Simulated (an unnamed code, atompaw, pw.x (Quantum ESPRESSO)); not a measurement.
**From atom to crystal: PAW (atompaw) potential for ruthenium**

- Element: ruthenium (Ru)
- Generator: atompaw 4.2.0.5
- Type: PAW
- Functional: LDA (PW92)
- Relativity: scalar-relativistic
- Frozen core: [Ar] 3d10
- Valence charge: 16
- Reference configuration: 4s2 4p6 4d7 5s1 5p0
- Partial waves: 4s (bound): rc 1.50 bohr; 5s (bound): rc 1.80 bohr; 4p (bound): rc 1.75 bohr; 5p (bound, empty): rc 2.05 bohr; 4d (bound): rc 1.80 bohr; 4d channel at 2.3 Ry: rc 1.80 bohr
- Local potential: bessel scheme, radius 1.65 bohr
- Core correction: smooth core density matched at 1.15 bohr
- Augmentation charge: besselshape compensation charge, radius 1.55 bohr; PAW radius 2.05 bohr; waves and projectors: custom rrkj gramschmidtortho

Atomic tests: cutoffs needed: 35 Ry and 60 Ry (the cutoffs (Ry, on a coarse ladder) from which the occupation-weighted sum of valence levels, in a spherical-Bessel basis at the reference potential, stays within 10 and 1 mRy of its value at 400 Ry); ghost test: no extra level below or beside the all-electron valence levels (s, p, d, f tested) (spherical-Bessel basis up to 400 Ry, 20 bohr box); lowest eigenvalue of the overlap operator: 0.09 (p channel).

Crystal test: fcc Ru in pw.x 7.5, no spin, 15³ k-points, Fermi–Dirac smearing 0.01 Ry, cutoffs 75/750 Ry. The reference is all-electron LAPW (unnamed code) with the same functional, mesh and smearing; V0 and B0 come from Birch–Murnaghan fits to the pressures at five volumes. Errors are pseudo minus all-electron; Δ is the rms difference of the E(V) curves that follow from these fits, minima aligned, over ±6 % about the mean V0. Mesh and smearing are coarse, so the numbers serve the comparison and aren't converged zero-temperature values; the lattice is a test structure that the element need not adopt.

All-electron: a0 = 3.748 Å (V0 = 13.16 Å³/atom), B0 = 357.6 GPa.

Task: How far does the potential miss the all-electron equation of state?

Result: mean pressure error (GPa): +2.71; a0 (Å): 3.757; a0 error (%): +0.24; B0 error (%): +0.2; Δ (meV/atom): 7.5.

| V (Å³/atom) | P all-electron (GPa) | P pseudo (GPa) |
| --- | --- | --- |
| 12.471 | 21.99 | 25.43 |
| 12.799 | 10.74 | 13.77 |
| 13.127 | 0.99 | 3.65 |
| 13.455 | -7.45 | -5.11 |
| 13.783 | -14.75 | -12.68 |

Task: At the middle volume, how do free energy and pressure move when the wave cutoff is lowered (ecutrho held at 750 Ry)?

Result:

| cutoff (Ry) | shift of F (meV/atom) | shift of P (GPa) |
| --- | --- | --- |
| 34 | +149.9 | -1.98 |
| 45 | +59.1 | -2.40 |
| 60 | +10.1 | +0.27 |

The 8 pw.x runs together took about 2.5 min on one core of a shared server CPU.
